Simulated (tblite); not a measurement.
## CdI₂: one setting at a time in tblite

Simulated with tblite 0.8.0. This is a test of settings. The cell was built from a prototype and was relaxed with r2SCAN+rVV10 in plane waves (unnamed code). Not every such cell is a known phase. All runs are without spin polarisation.

It is trigonal, P-3m1 (No. 164); conventional cell a = 4.247 Å, c = 6.895 Å, 35.90 Å³ an atom. Cd is surrounded by 6 I at 2.99 Å; I is surrounded by 3 Cd at 2.99 Å.

The base run uses GFN1-xTB on a cluster of 54 atoms.

```python
import json
from ase import Atoms
from ase.build import make_supercell
from ase.units import Bohr, GPa, Hartree
from tblite.interface import Calculator

atoms = Atoms(['Cd', 'I', 'I'],
              cell=[[4.24700875, 0.0, 0.0], [-2.12350437, 3.67801747, 0.0], [0.0, 0.0, 6.89502519]],
              scaled_positions=[[0.0, 0.0, 0.0], [0.333333333, 0.666666667, 0.249393471], [0.666666667, 0.333333333, 0.750606529]],
              pbc=True)
cluster = make_supercell(atoms, [[3, 0, 0], [0, 3, 0], [0, 0, 2]])
calc = Calculator('GFN1-xTB', cluster.numbers, cluster.positions / Bohr, lattice=cluster.cell[:] / Bohr, periodic=cluster.pbc)
calc.set('temperature', 0.02 / Hartree)
calc.set('max-iter', 150)
res = calc.singlepoint()
levels = res.get('orbital-energies') * Hartree
nv = round(res.get('orbital-occupations').sum() / 2)
cells = len(cluster) // len(atoms)
out = {'energy_per_cell': res.get('energy') * Hartree / cells, 'homo': levels[nv - 1], 'lumo': levels[nv],
       'stress': (-res.get('virial') * Hartree / cluster.get_volume() / GPa).tolist(), 'charges': res.get('charges')[:len(atoms)].tolist(), 'electrons': 2 * nv / cells}
json.dump(out, open('results.json', 'w'))
for key, value in out.items():
    print(key, value)
```

Command: `python run.py`. It took 2.4 s on 1 thread of Arm Neoverse V1 (shared host), peak memory 0.11 GiB.

It converged with a gap of 3.25 eV and a pressure of 2.19 GPa (positive in compression). xTB was fitted to molecules, so gaps, charges and pressures of solids can be far off.

Each further run moved one setting: temperature (electronic temperature in eV); mixer-damping (damping of the charge mixer); accuracy (scale of the thresholds); max-iter (limit on cycles); cluster (size of the cluster in conventional cells). Changes are from the base run, which isn't itself converged in every setting; energies of another Hamiltonian, functional, basis or charge aren't compared, and those at a high electronic temperature are mostly its entropy term.

```json
{"setting": "temperature = 0.1", "how it ended": "converged", "gap change (eV)": "0.00", "energy change (meV/atom)": "0.0", "pressure change (GPa)": "0.00", "time (s)": "2.3"}
{"setting": "mixer-damping = 0.7", "how it ended": "converged", "gap change (eV)": "0.00", "energy change (meV/atom)": "0.0", "pressure change (GPa)": "0.00", "time (s)": "2.3"}
{"setting": "accuracy = 0.01", "how it ended": "converged", "gap change (eV)": "0.00", "energy change (meV/atom)": "0.0", "pressure change (GPa)": "0.00", "time (s)": "2.4"}
{"setting": "max-iter = 2 (poor on purpose)", "how it ended": "not converged", "gap change (eV)": "–", "energy change (meV/atom)": "–", "pressure change (GPa)": "–", "time (s)": "2.1"}
{"setting": "cluster = 1x1x1 (poor on purpose)", "how it ended": "converged", "gap change (eV)": "-0.44", "energy change (meV/atom)": "2981.9", "pressure change (GPa)": "28.34", "time (s)": "0.81"}
{"setting": "cluster = 4x4x3", "how it ended": "converged", "gap change (eV)": "-0.28", "energy change (meV/atom)": "-31.0", "pressure change (GPa)": "-0.55", "time (s)": "10"}
```

temperature = 0.1 changes nothing that matters here. mixer-damping = 0.7 changes nothing that matters here. accuracy = 0.01 changes nothing that matters here. With max-iter = 2 the cycle ended unconverged.

The end of the log, shortened, for max-iter = 2:

```
------------------------------------------------------------
  cycle        total energy    energy error   density error
------------------------------------------------------------
      1     -158.8964103851  -1.5856198E+02   4.2798766E-01
      2     -158.9829762998  -8.6565915E-02   2.7032084E-01
------------------------------------------------------------
 total:                                   1.363 sec
tblite.exceptions.TBLiteRuntimeError: SCF not converged in 2 cycles
```

Spin-orbit coupling is left out, which matters wherever the heavy atoms make up the band edges.
